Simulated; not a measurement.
Computed with DFT PBE, scalar-relativistic, plane waves, PAW. Settings: cutoff 420 eV, Γ-centred meshes spaced at most about 0.3 Å⁻¹, and about 0.25 Å⁻¹ or finer for metals (2π included), Gaussian smearing. No spin polarisation.

All energies are static (0 K, no zero-point motion).

Compare these two cells of Si4BN3, each relaxed at this level.

1.

```cif
data_structure
_symmetry_space_group_name_H-M 'P-43m'
_symmetry_Int_Tables_number 215
_cell_length_a 4.3647
_cell_length_b 4.3647
_cell_length_c 4.3647
_cell_angle_alpha 90.000
_cell_angle_beta 90.000
_cell_angle_gamma 90.000
_cell_volume 83.15
loop_
_atom_site_label
_atom_site_type_symbol
_atom_site_symmetry_multiplicity
_atom_site_Wyckoff_symbol
_atom_site_fract_x
_atom_site_fract_y
_atom_site_fract_z
_atom_site_occupancy
Si1 Si 4 e 0.74121 0.25879 0.74121 1
B1 B 1 a 0.00000 0.00000 0.00000 1
N1 N 3 c 0.50000 0.50000 0.00000 1
```

2.

```cif
data_structure
_symmetry_space_group_name_H-M 'Pmn2_1'
_symmetry_Int_Tables_number 31
_cell_length_a 5.8735
_cell_length_b 7.2157
_cell_length_c 5.0568
_cell_angle_alpha 90.000
_cell_angle_beta 90.000
_cell_angle_gamma 90.000
_cell_volume 214.31
loop_
_atom_site_label
_atom_site_type_symbol
_atom_site_symmetry_multiplicity
_atom_site_Wyckoff_symbol
_atom_site_fract_x
_atom_site_fract_y
_atom_site_fract_z
_atom_site_occupancy
Si1 Si 2 a 0.00000 0.09116 0.87575 1
Si2 Si 2 a 0.00000 0.85438 0.39109 1
Si3 Si 4 b 0.70372 0.73302 0.85557 1
B1 B 2 a 0.00000 0.81875 0.00501 1
N1 N 2 a 0.50000 0.90585 0.01154 1
N2 N 4 b 0.26843 0.78601 0.51273 1
```

Task: Which would you expect to be lower, and how large is the difference?

Result: Cell 2 is lower, by 79 meV/atom. Cell 1 has space group P-43m (No. 215), 10.4 Å³/atom and no gap on its mesh; cell 2 has space group Pmn2_1 (No. 31), 13.4 Å³/atom and a gap of 0.85 eV. The shortest distance is 1.87 Å (Si–N) in cell 1 and 1.76 Å (Si–N) in cell 2. Cell 2 holds Si–Si pairs (shortest 2.39 Å); in cell 1 the shortest Si–Si distance is 2.98 Å. In cell 1, Si is surrounded by 3 N at 1.87 Å and 1 B at 1.96 Å; B has 4 Si at 1.96 Å; N has 4 Si at 1.87 Å. In cell 2, Si on a site of symmetry m is surrounded by 3 N at 1.77–1.84 Å and 1 B at 2.07 Å; B is surrounded by 4 Si at 1.97–2.07 Å; N on a site of symmetry m has 4 Si at 1.83–1.90 Å; 3 more sites not described. Both come from invented guesses.

Weakly bound directions are ill-defined at this level, which has no dispersion term (Pmn2_1), and this can change margins and order among such cells. Kohn–Sham gaps at this level usually fall short of measured ones. Cells relaxed within their symmetry can be saddle points.
